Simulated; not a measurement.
How well defined is a computed U? RbYbO2 by linear response

```yaml
crystal:
  lattice:
    - [1.70670, 0.98536, 6.40058]
    - [-1.70670, 0.98536, 6.40058]
    - [0.00000, -1.97072, 6.40058]
  atoms:
    - { symbol: Rb, position: [0.50000, 0.50000, 0.50000] }
    - { symbol: Yb, position: [0.00000, 0.00000, 0.00000] }
    - { symbol: O, position: [0.27461, 0.27461, 0.27461] }
    - { symbol: O, position: [0.72539, 0.72539, 0.72539] }
```

Plane waves and PAW, scalar-relativistic (no spin–orbit coupling), 6×6×6 k-mesh, space group R-3m; spin: collinear, parallel start. U acts on the Yb 4f shell and is computed by perturbation theory on the q mesh given, once.

(1) What U results, and how much does the protocol matter?

Answers

(1) 
| functional | mode | start | q mesh | projectors | cutoff (eV) | U (eV) | occupation in the last response cycle | gap with U | largest moment with U (μB) |
| --- | --- | --- | --- | --- | --- | --- | --- | --- | --- |
| PBE | one shot | U = 0 | 2×2×2 | all electron orthogonalised atomic | 420 | Yb 4f: 7.62 | 13.21 | 2.82 eV | 0.97 |
| PBE | one shot | U = 0 | 3×3×3 | all electron orthogonalised atomic | 420 | Yb 4f: 7.60 | 13.21 | 2.81 eV | 0.97 |
| PBEsol | one shot | Yb 6 eV | 2×2×2 | all electron orthogonalised atomic | 420 | Yb 4f: 3.79 | 13.03 | 1.08 eV | 0.91 |
| PBE | one shot | U = 0 | 2×2×2 | orthogonalised atomic | 420 | Yb 4f: 8.24 | 13.25 | 3.12 eV | 0.98 |

U is the difference of the inverse responses of the shell's occupation to a shift of its level, χ0⁻¹ − χ⁻¹. For the run that gives 7.60 eV: 1/(-3.061) − 1/(-0.1264) = -0.33 + 7.91 = 7.58 eV (rounding, and the run's inverting the responses of all sites together, shift the last digit). χ0 is the response at fixed potentials; the self-consistent χ is smaller in size, because the electrons' repulsion opposes the change. With all else alike, changing the q mesh from 2×2×2 to 3×3×3 moves U by -0.02 eV; changing the projectors from all electron orthogonalised atomic to orthogonalised atomic moves U by +0.62 eV. The values for Yb 4f spread over 4.4 eV, so a U holds for its own projectors and protocol alone. Of 5 runs of this kind 1 is left out: 1 didn't converge.

Caveats: a nearly full, half-full or empty shell responds weakly, so its U is sensitive; only parallel moments were run, and the real order may differ; state of the open shells carried from another run; the cell was built on a prototype listed for this compound, which may not be its ambient form.

The occupations and the moments near one μB fit Yb³⁺ with a single 4f hole, the excess over thirteen electrons probably reflecting O 2p admixture and the projectors' overlap with the ligands. The gap rises with U in every row, but by less than U itself. This suggests a charge-transfer gap: U pushes the empty 4f level up, while a valence edge of mainly O 2p character stays nearly fixed.

The q mesh hardly matters and the projectors matter moderately; the outlier is the 3.79 eV run, which differs in both functional and starting U. The large bare response in the 7.60 eV run points to 4f states at the Fermi level when U = 0. Starting from finite U probably localises the hole and stiffens that response, so that a larger inverse is subtracted, though the table cannot separate this from the change of functional.

The moments are spin-only and should not be compared directly with the measured moment of Yb³⁺, which has a large orbital part.

Time and hardware: 7 timed runs behind this (inputs of 4 atoms) took 3.7 s to 2.8 min of wall time each (median 47 s), on 4 threads of Arm Neoverse V2. Of these: PBE+U single point (2 runs), 3.7 to 5.7 s each; PBE+U fixed-volume relaxation, 24 s. Launch command: `dft run input.yaml --threads 4 --pin off --max-ram 6144MiB --backend cpu --events-out ev --progress --plain --runs-dir out`. The times give a sense of scale, and aren't a controlled comparison. The hosts were shared, so the times are rough. The program was a development build.
